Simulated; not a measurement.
Level of theory: DFT PBE, scalar-relativistic, plane waves, PAW. All cells share a 420 eV cutoff and Γ-centred k meshes spaced at most about 0.3 Å⁻¹ (about 0.25 or finer for metals, 2π included). No spin polarisation.

All energies are static (0 K, no zero-point motion).

Two forms of Ti₃NO₂ were relaxed alike.

A.

```
Ti N O
1.0
     2.97355    0.00000    0.00000
    -1.48677    2.57517    0.00000
     0.00000    0.00000    7.68994
Ti N O
3 1 2
Direct
  0.66667 0.33333 0.85148
  0.00000 0.00000 0.50000
  0.33333 0.66667 0.14852
  0.00000 0.00000 0.00000
  0.33333 0.66667 0.67349
  0.66667 0.33333 0.32651
```

B.

```
Ti N O
1.0
     4.94885    0.00000    0.00000
    -2.47442    4.28583    0.00000
     0.00000    0.00000    2.76887
Ti N O
3 1 2
Direct
  0.00000 0.67359 0.00000
  0.67359 0.00000 0.00000
  0.32641 0.32641 0.00000
  0.00000 0.00000 0.50000
  0.66667 0.33333 0.50000
  0.33333 0.66667 0.50000
```

Question: Which would you expect to be lower, and how large is the difference?

Answer: A is lower, by 17 meV/atom. A has N and O ordered on rock salt sites, space group P-3m1 (No. 164), 9.8 Å³/atom and no gap on its mesh; B has N and O ordered on tungsten carbide sites, space group P-62m (No. 189), 9.8 Å³/atom and no gap. Counting N or O atoms around Ti (for each partner element, those within 1.25 times its shortest distance or 1.15 times the sum of covalent radii, where it is the nearest in units of that sum or under 1.3), A and B both have Ti 6. Both come from invented guesses. Shaken at random and relaxed again, A falls into a cell with N and O ordered on rock salt sites, space group P2_1/m (No. 11), 25 meV/atom lower and the lowest form computed, so it is a saddle point or a shallow minimum.

For metals, differences of a few meV/atom aren't resolved. In P-3m1, P-62m an odd number of electrons in the primitive cell allows no gap without spin; a larger cell or a magnetic state could open one. Cells without such a test can be saddle points. Some structure types and database cells were kept out of the candidates from the start, so a known form may be missing.
